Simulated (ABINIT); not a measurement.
# Al2Cl: single point with RPBE

Al2Cl:

```
Al Cl
1.0
     0.00000    2.96262    2.96262
     2.96262    0.00000    2.96262
     2.96262    2.96262    0.00000
Al Cl
2 1
Direct
  0.25131 0.25068 0.24793
  0.75791 0.74628 0.74812
  0.00016 0.00037 0.99800
```

The cell was built by a generator and needn't be a form met in nature.

The cell isn't the ideal one: atoms moved at random.

- Program: ABINIT 10.8.3 (patched build)
- Task: single point
- Functional: RPBE
- Potentials or basis: unnamed-code PAW PBE default generated set, frozen core
- Cutoff: 327 eV
- k mesh: 6 × 6 × 6
- Occupations: fermi-dirac, width 0.05 eV
- Spin: no spin polarisation

```
Largest force          : 0.057 eV/Å
Band gap on the k mesh : none (metal or under the smearing width)
```

Forces in eV/Å, atoms in the order of the input:
```
Al  -0.027  0.047  0.018
Al   0.016 -0.023 -0.003
Cl   0.011 -0.024 -0.015
```

Levels at points of the mesh, in eV from the Fermi level:
| k point | band 2 | band 3 | band 4 | band 5 | band 6 | band 7 | band 8 | band 9 | band 10 | band 11 |
| --- | --- | --- | --- | --- | --- | --- | --- | --- | --- | --- |
| (0.00, 0.00, 0.00) | -6.77 | -6.75 | -6.71 | -5.81 | -0.16 | -0.15 | -0.14 | 2.69 | 4.24 | 4.24 |
| (0.50, 0.00, 0.00) | -9.63 | -7.12 | -7.10 | -4.10 | 0.20 | 0.23 | 0.51 | 3.44 | 4.87 | 4.89 |
| (0.00, 0.50, 0.00) | -9.70 | -7.11 | -7.07 | -4.05 | 0.24 | 0.31 | 0.48 | 3.47 | 4.78 | 4.83 |
| (0.50, 0.50, 0.00) | -9.56 | -7.72 | -7.71 | -3.01 | -2.71 | 0.94 | 3.05 | 3.06 | 6.16 | 6.25 |
| (0.00, 0.00, 0.50) | -9.67 | -7.12 | -7.07 | -4.07 | 0.21 | 0.29 | 0.49 | 3.46 | 4.80 | 4.87 |
| (0.50, 0.00, 0.50) | -9.55 | -7.74 | -7.70 | -3.01 | -2.70 | 0.94 | 3.04 | 3.07 | 6.18 | 6.22 |
| (0.00, 0.50, 0.50) | -9.56 | -7.73 | -7.71 | -3.01 | -2.71 | 0.94 | 3.04 | 3.06 | 6.15 | 6.19 |
| (0.50, 0.50, 0.50) | -9.68 | -7.12 | -7.07 | -4.06 | 0.23 | 0.30 | 0.49 | 3.46 | 4.79 | 4.85 |

Run time: 51 s on 1 thread of Arm Neoverse V1, with other jobs on the host, peak memory 0.23 GiB.

Caveat: the PAW data sets were made with another functional, which shifts forces and pressure a little; an odd number of electrons without spin polarisation forces a metal; a magnetic or distorted state may lie lower; the atomic spheres overlap.
